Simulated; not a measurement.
Relaxed sheet of Te2Mo (a trial structure of the 1T type):

```
Mo Te
1.0
     3.44488    0.00000    0.00000
    -1.72244    2.98335    0.00000
     0.00000    0.00000   32.00000
Mo Te
1 2
Direct
  0.00000 0.00000 0.50000
  0.33333 0.66667 0.55867
  0.66667 0.33333 0.44133
```

Method: DFT PBE+D3(BJ), scalar-relativistic, plane waves, PAW. Cutoff 420 eV; k points 12×12×1 on the computed 3-atom cell (Γ-centred); Gaussian smearing, width 0.10 eV; no spin polarisation. The sheet is isolated along c (Coulomb cut-off).

Atoms relax at each strain; stress is positive in compression. Unstrained: gap none (metal or semimetal), thickness 3.755 Å.

Problem. How does it respond to biaxial strain of -4, -2, +2, +4, +7 %?

Solution.
```csv
strain (%),ΔE (meV/cell),σxx (N/m),σyy (N/m),gap,thickness (Å)
-4,114.9,4.99,4.99,none (metal or semimetal),3.875
-2,25.6,2.20,2.20,none (metal or semimetal),3.815
+2,23.1,-1.65,-1.65,none (metal or semimetal),3.692
+4,83.3,-2.90,-2.90,none (metal or semimetal),3.626
+7,230.5,-4.23,-4.23,none (metal or semimetal),3.524
```

Spin-orbit coupling is left out, which matters for the bands of heavy elements. An atom lies near a switch of its D3 coefficient C6 between reference coordination numbers, so the dispersion energy changes steeply there and can make or shift the minimum.

Wall time of the runs with 3 atoms in the input, where recorded: PBE+D3(BJ) cell relaxation, 6.4 s on 2 threads of AMD EPYC 9R45 (Zen 5); PBE+D3(BJ) relaxation (5 runs), 2.1 to 2.8 min each on one thread of Intel Xeon at 2.5 GHz (Skylake/Cascade Lake). Each time covers all that its run computed. The hosts were shared, and the program was a development build.
